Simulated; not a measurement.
Computed with DFT PBE, scalar-relativistic, plane waves, PAW. Settings: cutoff 420 eV, Γ-centred meshes spaced at most about 0.3 Å⁻¹, and about 0.25 Å⁻¹ or finer for metals (2π included), Gaussian smearing. No spin polarisation in the final relaxations.

Each of these unrelaxed guesses is relaxed in cell and atoms within its symmetry. A guess keeps its type if space group and coordination stay and the shape of the cell changes little (axis ratios within about 15 %, angles within 6°); the volume may change.

1. SnGe2Se3

```cif
data_structure
_symmetry_space_group_name_H-M 'I4/mmm'
_symmetry_Int_Tables_number 139
_cell_length_a 4.1481
_cell_length_b 4.1481
_cell_length_c 17.5989
_cell_angle_alpha 90.000
_cell_angle_beta 90.000
_cell_angle_gamma 90.000
_cell_volume 302.82
loop_
_atom_site_label
_atom_site_type_symbol
_atom_site_symmetry_multiplicity
_atom_site_Wyckoff_symbol
_atom_site_fract_x
_atom_site_fract_y
_atom_site_fract_z
_atom_site_occupancy
Sn1 Sn 2 b 0.50000 0.50000 0.00000 1
Ge1 Ge 4 e 0.50000 0.50000 0.33333 1
Se1 Se 4 e 0.50000 0.50000 0.16667 1
Se2 Se 2 a 0.00000 0.00000 0.00000 1
```

2. Ca2Ge2N

```cif
data_structure
_symmetry_space_group_name_H-M 'I4/mmm'
_symmetry_Int_Tables_number 139
_cell_length_a 4.3630
_cell_length_b 4.3630
_cell_length_c 10.1139
_cell_angle_alpha 90.000
_cell_angle_beta 90.000
_cell_angle_gamma 90.000
_cell_volume 192.53
loop_
_atom_site_label
_atom_site_type_symbol
_atom_site_symmetry_multiplicity
_atom_site_Wyckoff_symbol
_atom_site_fract_x
_atom_site_fract_y
_atom_site_fract_z
_atom_site_occupancy
Ca1 Ca 4 d 0.00000 0.50000 0.25000 1
Ge1 Ge 4 e 0.50000 0.50000 0.13100 1
N1 N 2 a 0.00000 0.00000 0.00000 1
```

3. Al2SiO

```cif
data_structure
_symmetry_space_group_name_H-M 'P4/mmm'
_symmetry_Int_Tables_number 123
_cell_length_a 3.4420
_cell_length_b 3.4420
_cell_length_c 4.6674
_cell_angle_alpha 90.000
_cell_angle_beta 90.000
_cell_angle_gamma 90.000
_cell_volume 55.29
loop_
_atom_site_label
_atom_site_type_symbol
_atom_site_symmetry_multiplicity
_atom_site_Wyckoff_symbol
_atom_site_fract_x
_atom_site_fract_y
_atom_site_fract_z
_atom_site_occupancy
Al1 Al 1 c 0.50000 0.50000 0.00000 1
Al2 Al 1 b 0.00000 0.00000 0.50000 1
Si1 Si 1 a 0.00000 0.00000 0.00000 1
O1 O 1 d 0.50000 0.50000 0.50000 1
```

Q: Which keep their type?

A: Guesses 1 and 3 keep their type.

| guess | kept | start group | end group | V start (Å³/atom) | V end | b/a and c/a, end over start | nearest neighbours start | nearest neighbours end |
| --- | --- | --- | --- | --- | --- | --- | --- | --- |
| 1 | yes | I4/mmm | I4/mmm | 25.2 | 24.6 | 1.00, 1.00 | Ge 6, Se 6, Sn 6 | Ge 6, Se 6, Sn 6 |
| 2 | no | I4/mmm | I4/mmm | 19.3 | 24.0 | 1.00, 0.49 | Ca 4, Ge 5, N 18 | Ca 10, Ge 1, N 2 |
| 3 | yes | P4/mmm | P4/mmm | 13.8 | 14.4 | 1.00, 1.01 | Al 6, O 6, Si 6 | Al 6, O 6, Si 6 |

Neighbours count within 15 % of an atom's shortest distance; end groups are read at 0.02 Å (0.05 Å in metals).

Cells relaxed within their symmetry can be saddle points.

Run times: 3 of the runs behind this (PBE cell relaxation; inputs of 4 to 6 atoms) took 23 s to 2.3 min of wall time each, on one thread of Intel Xeon 6975P-C (Granite Rapids) or Intel Xeon Platinum 8375C (Ice Lake). Launch command: `dft run input.yaml --threads 1 --pin off --max-ram 2560MiB --backend cpu --events-out ev --progress --plain --runs-dir out`. The hosts were shared with other jobs. The program was a development build.
